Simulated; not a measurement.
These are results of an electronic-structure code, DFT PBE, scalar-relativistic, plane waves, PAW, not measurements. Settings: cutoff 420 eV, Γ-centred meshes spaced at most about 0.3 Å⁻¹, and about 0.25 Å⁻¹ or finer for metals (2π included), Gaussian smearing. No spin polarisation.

Temperature and zero-point effects are left out.

Question: Order these relaxed structures of Si2Br by energy, lowest first, with the energy over the lowest of them.
A. Space group Fd-3m (No. 227), cubic, a = 7.746 Å. Si is surrounded by 6 Si at 2.74 Å and 6 Br at 3.21 Å; Br is surrounded by 12 Si at 3.21 Å and 4 Br at 3.35 Å.
B. Space group P6/mmm (No. 191), hexagonal, a = 3.991 Å, c = 4.957 Å. Around Si lie 3 Si at 2.30 Å and 6 Br at 3.38 Å; Br is surrounded by 12 Si at 3.38 Å (long against covalent radii, as for large ions).
C. Space group P4_2/mmc (No. 131), tetragonal, a = 3.072 Å, c = 13.860 Å. Si has 1 Si at 2.42 Å, 2 Br at 2.73 Å and 4 Si at 3.07 Å; around Br lie 4 Si at 2.73 Å and 4 Br at 3.07 Å.

Answer: B (0 meV/atom), A (349 meV/atom), C (456 meV/atom). Forms: B AlB2 type, P6/mmm; A Fd-3m; C P4_2/mmc. Counting Br atoms around Si (those within 1.25 times the shortest such distance or 1.15 times the sum of covalent radii; the shortest distance is added where it exceeds 1.18 times the sum of covalent radii): B has Si 6 from 3.4 Å; A has Si 6 from 3.2 Å; C has Si 2 from 2.7 Å. B holds Si–Si nets (shortest 2.30 Å); C holds Si–Si pairs (shortest 2.42 Å) (bonds between like non-metal atoms; other contacts aren't counted). All come from invented guesses. Shaken at random and relaxed again, B falls into a cell with space group P2_1/m (No. 11), 0.37 eV/atom lower and the lowest form computed, so it is a saddle point or a shallow minimum. Even the lowest of the cells shown lies +0.31 eV/atom against the elements.

No dispersion correction is applied, so the spacing and binding between layers, chains or molecules are poorly described (P6/mmm), and this can change margins and order among such cells. In P6/mmm an odd number of electrons in the primitive cell allows no gap without spin; a larger cell or a magnetic state could open one. Cells without such a test can be saddle points. Some structure types and database cells were kept out of the candidates from the start, so a known form may be missing.
